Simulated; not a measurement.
CsI (NiAs type), relaxed with r2SCAN: 7 runs, each a construction of maximally localised Wannier functions. The symmetry is P6_3/mmc (No. 194, hexagonal); a = 5.364 Å, c = 9.455 Å in the conventional setting, 58.89 Å³ an atom. Cs has 6 I at 3.90 Å; I has 6 Cs at 3.90 Å. Note: simulated data, non-magnetic, for a generated structure that need not be the stable one.

```yaml
crystal:
  lattice:
    - [5.36363, 0.00000, 0.00000]
    - [-2.68182, 4.64504, 0.00000]
    - [0.00000, 0.00000, 9.45478]
  atoms:
    - { symbol: Cs, position: [0.00000, 0.00000, 0.00000] }
    - { symbol: Cs, position: [0.00000, 0.00000, 0.50000] }
    - { symbol: I, position: [0.33333, 0.66667, 0.25000] }
    - { symbol: I, position: [0.66667, 0.33333, 0.75000] }
```

Windows count from the top of the filled bands; a dash means that no such window was set (without an outer window there is no disentanglement). Rows marked drawn have settings drawn at random (some not listed).

```json
{"functional": "PBE", "SCF mesh": "6×6×2", "trial orbitals": "I s, I p", "functions": "8", "mesh": "6×6×2", "window (eV)": "–", "frozen (eV)": "–", "settings": "chosen", "Ω total (Å²)": "15.99", "Ω invariant (Å²)": "13.84", "largest spread (Å²)": "2.08", "least projectability": "0.95", "interpolation miss of the model's filled bands (eV, to the nearest computed level)": "0.004"}
{"functional": "PBE", "SCF mesh": "6×6×2", "trial orbitals": "I s, I p", "functions": "8", "mesh": "6×6×4", "window (eV)": "–", "frozen (eV)": "–", "settings": "chosen", "Ω total (Å²)": "16.25", "Ω invariant (Å²)": "14.09", "largest spread (Å²)": "2.10", "least projectability": "0.95", "interpolation miss of the model's filled bands (eV, to the nearest computed level)": "0.001"}
{"functional": "PBE", "SCF mesh": "6×6×2", "trial orbitals": "I p", "functions": "6", "mesh": "6×6×2", "window (eV)": "–", "frozen (eV)": "–", "settings": "chosen", "Ω total (Å²)": "15.43", "Ω invariant (Å²)": "15.40", "largest spread (Å²)": "2.58", "least projectability": "0.98", "interpolation miss of the model's filled bands (eV, to the nearest computed level)": "0.004"}
{"functional": "r2SCAN", "SCF mesh": "6×6×2", "trial orbitals": "I s, I p", "functions": "8", "mesh": "6×6×2", "window (eV)": "–", "frozen (eV)": "–", "settings": "chosen", "Ω total (Å²)": "15.72", "Ω invariant (Å²)": "13.50", "largest spread (Å²)": "2.03", "least projectability": "0.94", "interpolation miss of the model's filled bands (eV, to the nearest computed level)": "0.003"}
{"functional": "r2SCAN", "SCF mesh": "6×6×2", "trial orbitals": "I p", "functions": "6", "mesh": "6×6×2", "window (eV)": "–", "frozen (eV)": "–", "settings": "chosen", "Ω total (Å²)": "15.11", "Ω invariant (Å²)": "15.09", "largest spread (Å²)": "2.52", "least projectability": "0.98", "interpolation miss of the model's filled bands (eV, to the nearest computed level)": "0.003"}
{"functional": "HSE06", "SCF mesh": "6×6×2", "trial orbitals": "I s, I p", "functions": "8", "mesh": "6×6×2", "window (eV)": "–", "frozen (eV)": "–", "settings": "chosen", "Ω total (Å²)": "15.63", "Ω invariant (Å²)": "13.44", "largest spread (Å²)": "2.03", "least projectability": "0.95", "interpolation miss of the model's filled bands (eV, to the nearest computed level)": "–"}
{"functional": "PBE", "SCF mesh": "6×6×2", "trial orbitals": "I s, I p (loose tolerance)", "functions": "8", "mesh": "6×6×2", "window (eV)": "–", "frozen (eV)": "–", "settings": "drawn", "Ω total (Å²)": "15.99", "Ω invariant (Å²)": "13.84", "largest spread (Å²)": "2.08", "least projectability": "0.95", "interpolation miss of the model's filled bands (eV, to the nearest computed level)": "0.004"}
```

For I s, I p with PBE the spread goes 15.99 Å² (6×6×2), 16.25 Å² (6×6×4): finite differences on a coarse mesh understate it.

No spin-orbit coupling is included; it can move band edges with weight on the heavy atoms by tenths of an eV.

Run times: 7 timed runs behind this (inputs of 4 atoms) took 8.4 s to 6.3 min of wall time each (median 10 s), on 4 threads of Arm Neoverse V1. Launch command: `dft run input.yaml --threads 4 --pin off --max-ram 3686MiB --backend cpu --events-out ev --progress --plain --runs-dir out`. The hosts were shared, and the program was a development build.
